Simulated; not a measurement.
**What a trial cell of MoP4 relaxes into**

Method: DFT PBE, scalar-relativistic, plane waves, PAW. Cutoff 420 eV, Γ-centred k mesh, Gaussian smearing, no spin polarisation in the final step.

MoP4 was placed on the sites of a reported ThBr4 cell (I4_1/amd, No. 141), with Mo in place of Th, P in place of Br, at a guessed volume.

```
Mo P
1.0
    -3.66354    3.66354    3.26646
     3.66354   -3.66354    3.26646
     3.66354    3.66354   -3.26646
Mo P
2 8
Direct
  0.00000 0.00000 0.00000
  0.75000 0.25000 0.50000
  0.23200 0.92100 0.31100
  0.67100 0.86000 0.18900
  0.61000 0.92100 0.68900
  0.67100 0.48200 0.81100
  0.51800 0.32900 0.18900
  0.07900 0.76800 0.68900
  0.14000 0.32900 0.81100
  0.07900 0.39000 0.31100
```

Steps on the 4×4×4 mesh (10 atoms). 8 of 8 steps are shown, and the free energy counts from the last. Trial steps that were taken back and renewals of the plane-wave basis can be among the rows.

```csv
step,ΔF (meV/atom),V (Å³/atom),P (GPa),largest force component (eV/Å)
1,414.1,17.54,1.12,1.147
2,229.8,17.16,-2.52,1.043
3,81.0,16.31,-1.55,1.036
4,39.3,15.95,-0.72,1.097
5,192.3,14.62,17.76,2.990
6,4.5,15.71,0.75,0.286
7,-0.1,15.79,0.16,0.023
8,0.0,15.79,0.16,0.023
```

A final relaxation ran on a 8×8×8 mesh. The relaxed crystal, I4_1/amd (No. 141):

```cif
data_structure
_symmetry_space_group_name_H-M 'I4_1/amd:1'
_symmetry_Int_Tables_number 141
_cell_length_a 7.4918
_cell_length_b 7.4918
_cell_length_c 5.6401
_cell_angle_alpha 90.000
_cell_angle_beta 90.000
_cell_angle_gamma 90.000
_cell_volume 316.56
loop_
_atom_site_label
_atom_site_type_symbol
_atom_site_symmetry_multiplicity
_atom_site_Wyckoff_symbol
_atom_site_fract_x
_atom_site_fract_y
_atom_site_fract_z
_atom_site_occupancy
Mo1 Mo 4 a 0.00000 0.00000 0.00000 1
P1 P 16 h 0.00000 0.32011 0.87387 1
```

```yaml
Volume_per_atom: 15.83 Å³
Density: 4.61 g/cm³
Energy_over_the_elements: 0.02 eV/atom
Gap_on_the_8×8×8_mesh: 0 eV (a metal)
```

Energies over the elements count from the elements' standard structures at the same level, with no empirical corrections.

The final run used a 8×8×8 mesh on its 10-atom cell and 0.10 eV smearing. For metals, differences of a few meV/atom aren't resolved.

Symmetry constrained the relaxation, so the result can be a saddle point.

Timing: 5 timed runs behind this took 3.3 s to 1.8 min of wall time each (median 5.6 s), on one thread (processor not recorded). Of these: PBE single point, 5.3 s; PBE cell relaxation (2 runs), 48 s to 1.8 min each. The times give a sense of scale, and aren't a controlled comparison. The program was a development build.
